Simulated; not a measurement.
Two states of MgMnGe

```xyz
6
Lattice="3.8604 0.0000 0.0000 0.0886 -6.5169 0.0000 0.0000 0.0000 12.2139" Properties=species:S:1:pos:R:3 pbc="T T T"
Mn    2.9892   -3.2735    3.1733
Mn    1.2656   -3.2088    0.9172
Ge    1.0064   -4.9927    2.9488
Ge    2.9130   -1.6790    1.0290
Mg    0.8551   -1.1322    3.0060
Mg    3.0692   -5.3121    1.2966
```

Single point with r2SCAN, with U = 5.96 eV and J = 0.94 eV on Mn d (all-electron-ortho-atomic projectors). Cutoff 500 eV, PAW datasets, 5×3×1 (shifted by 0.5, 0, 0 steps) k mesh, gaussian filling (width 0.0902 eV).

State A: Mn1 up, Mn2 up (collinear spin). State B: Mn1 up, Mn2 down (collinear spin).

Which state is lower, and how do they differ?

State A is lower by 23.0 meV an atom at zero smearing; in free energy at this smearing B lies +22.4 meV an atom from A.

```tsv
state	free energy (meV/atom)	largest moment in a small sphere (μB)	net moment (μB/cell)	gap on mesh (eV)	pressure (GPa)	largest force (eV/Å)
A	0.0	4.46	9.74	metal	3.2	3.18
B	22.4	4.46	0.40	metal	3.1	3.16
```

Origin: a slab in vacuum, so it need not be a known compound. Caveats: the exchange-correlation potential is rough where the density is thin; the k mesh is coarse if the cell is a metal; atoms or cell far from equilibrium; stress is the mean over slab and vacuum.

Of two timed runs behind this (inputs of 6 atoms), the shorter took 88 s of wall time and the longer 3.1 min, on one thread (processor not recorded). The program was a development build.
